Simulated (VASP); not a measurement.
Runs of VASP 6.6.1 on NdN. The structure is cubic, space group Fm-3m (No. 225). The conventional cell has a = 5.132 Å, b = 5.132 Å, c = 5.132 Å, α = 90.00°, β = 90.00°, γ = 90.00°. Around Nd (site symmetry m-3m) lie 6 N at 2.57 Å. N (site symmetry m-3m) is surrounded by 6 Nd at 2.57 Å. The cell comes from a database or a generator and needn't be the stable form of this composition.

| spin | U | fixed moment (μB) | gap on the mesh (eV) | pressure (GPa) | moment (μB) |
| --- | --- | --- | --- | --- | --- |
| collinear, random start | Nd f U = 7 eV | - | none | -2.2 | 2.97 |
| off | Nd f U = 7 eV | - | none | -11.6 | - |
| collinear, ferromagnetic start | Nd f U = 6 eV | 2 | - | (a) | 2.00 |
| collinear, random start | Nd f U = 6 eV | - | none | -3.0 | 2.97 |
| collinear, ferromagnetic start | Nd f U = 6 eV | - | none | -3.0 | 2.97 |

Alike in all rows: task single point; level PBEsol+U; potentials or basis VASP PAW PBE potentials, release 64 (Nd, N); cell as given; k mesh 6 × 6 × 6; cutoff (eV) 520; smearing gaussian 0.05 eV.

Q: Fill in the values left out.

A: (a) -5.3.

Caveats: the PAW data sets were made with another functional, which shifts forces and pressure a little; the magnetic or orbital state may not be the lowest (some runs); spin-orbit coupling is left out, which moves the levels of the heavy elements (some runs); U without spin polarisation on a metal has little footing (some runs); the total moment is fixed, so each spin has its own Fermi level (some runs).

A k mesh can miss the band edges, and the runs leave out spin-orbit coupling on Nd.

A gap of «none» marks a metal or a gap under the smearing width.

Run times: 5 timed runs behind this (PBEsol+U single point; inputs of 2 atoms) needed 16 s to 2.4 min of wall time each (median 61 s), on one MPI rank of Intel Xeon Platinum 8488C (Sapphire Rapids). Launch command: `mpirun -np 1 vasp_std > vasp.out`. The hosts were shared, so the times are rough.
